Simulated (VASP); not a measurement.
Write the native input for VASP 6.6.1 that does the following.

```yaml
Task: single point
Functional: PBE
Dispersion: D3(BJ)
Potentials_or_basis: VASP PAW PBE potentials, release 64 (Al, N)
Cutoff: 520 eV
k_mesh: 9 × 9 × 1
Occupations: gaussian, width 0.1 eV
Spin: no spin polarisation
Dipole_correction: yes
Further_INCAR_settings: ALGO = Normal; EDIFF = 1e-07; NBANDS = 11
```

The structure of AlN lies in POSCAR:

```
AlN
1.0
    3.2583480477      0.0000000000      0.0000000000
   -1.6291740239      2.8218121837      0.0000000000
    0.0000000000      0.0000000000     28.0000000000
Al N
1 1
Direct
    0.3333333333      0.6666666667      0.5068571429
    0.6666666667      0.3333333333      0.4931428571
```

The cell was built by a generator and needn't be a form met in nature.

These files were run (other wordings do the same):

INCAR

```
PREC = Accurate
ENCUT = 520
EDIFF = 1E-7
ISMEAR = 0
SIGMA = 0.1
LREAL = F
LASPH = T
NELM = 80
ALGO = Normal
ISIF = 2
LWAVE = F
LCHARG = T
LDIPOL = T
IDIPOL = 3
DIPOL = 0.5 0.5 0.500
GGA = PE
IVDW = 12
LELF = T
LVHAR = T
LVACPOTAV = T
NBANDS = 11
```

KPOINTS

```
Automatic mesh
0
Gamma
  9 9 1
```

Potentials or basis: VASP PAW PBE potentials, release 64 (Al, N).

The run is started by

```console
$ cat potpaw_PBE.64/Al/POTCAR potpaw_PBE.64/N/POTCAR > POTCAR
$ mpirun -np 1 vasp_std > vasp.out
```

It gave:

```
Largest force                          : 2.378 eV/Å
Band gap on the k mesh                 : 1.97 eV, indirect (least direct gap 2.46 eV)
Dispersion energy per atom             : -0.084 eV
Ionisation potential of the upper face : 4.40 eV
```

It took 37 s on 1 thread of Intel(R) Xeon(R) Platinum 8488C (Sapphire Rapids), on a shared host, peak memory 0.34 GiB.
